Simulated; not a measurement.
**Notes on CoBiO**

```
CELL_PARAMETERS angstrom
-4.64342 0.00000 0.00000
0.00000 0.00000 5.38568
0.00000 4.67355 2.69284
ATOMIC_POSITIONS crystal
O 0.75000 0.13370 0.73420
O 0.25000 0.86790 0.26580
Bi 0.75000 0.67250 0.65500
Bi 0.25000 0.32750 0.34500
Co 0.00000 0.00620 0.00000
Co 0.50000 0.00620 0.00000
```

The numbers come from plane-wave PAW DFT: LDA, non-collinear spin, 420 eV, 4×4×4 Γ-centred k points, fermi-dirac occupations (width 0.1 eV). Nothing was relaxed.

Magnetic state (reached from a saved solution, and it need not be the lowest): Co5 along (0.00, 0.87, 0.50), Co6 along (0.00, 0.87, 0.50).

(1) Which atom feels the largest force, and which way?

(2) What is the formation energy?

(3) Metal or insulator?

(4) How is the charge shared?

(5) What does the stress say?

Origin: a known structure type with other elements, at an estimated volume, so it need not be a known compound. Caveats: semilocal functionals often miss the gap of such magnets; the k mesh is coarse if the cell is a metal; atoms or cell far from equilibrium.

Answers

(1) The largest is on O2 (and as large on other atoms): 2.77 eV/Å, components (0.00, 2.76, -0.14). It makes 137° with the line to a nearest neighbour, Co5 at 1.70 Å, pointing away from it.

(2) -0.08 eV an atom against the elements' usual phases (free molecules for gases, crystals otherwise, with no correction for O₂ or N₂), so it is bound against them; other compounds may still compete. Relaxing would lower it.

(3) It is a metal, with about 6.9 states/eV a cell as the mean within 0.25 eV of the Fermi level, mostly Co d (62 %) and Bi p (25 %).

(4) Bader charges in e: Co +0.43, Bi +0.65, O -1.08. In the mean Bi gives up most and O takes most.

(5) The pressure is -2.2 GPa (compression positive), so with the atoms held at these fractions the cell would first shrink; the forces are large, so a full relaxation may end otherwise. The principal stresses -10.0, -3.3, 6.7 GPa differ, so its shape would change too.

Timing: the run behind this (6 atoms in its input) took 3.8 min of wall time on 2 threads (processor not recorded). The program was a development build.
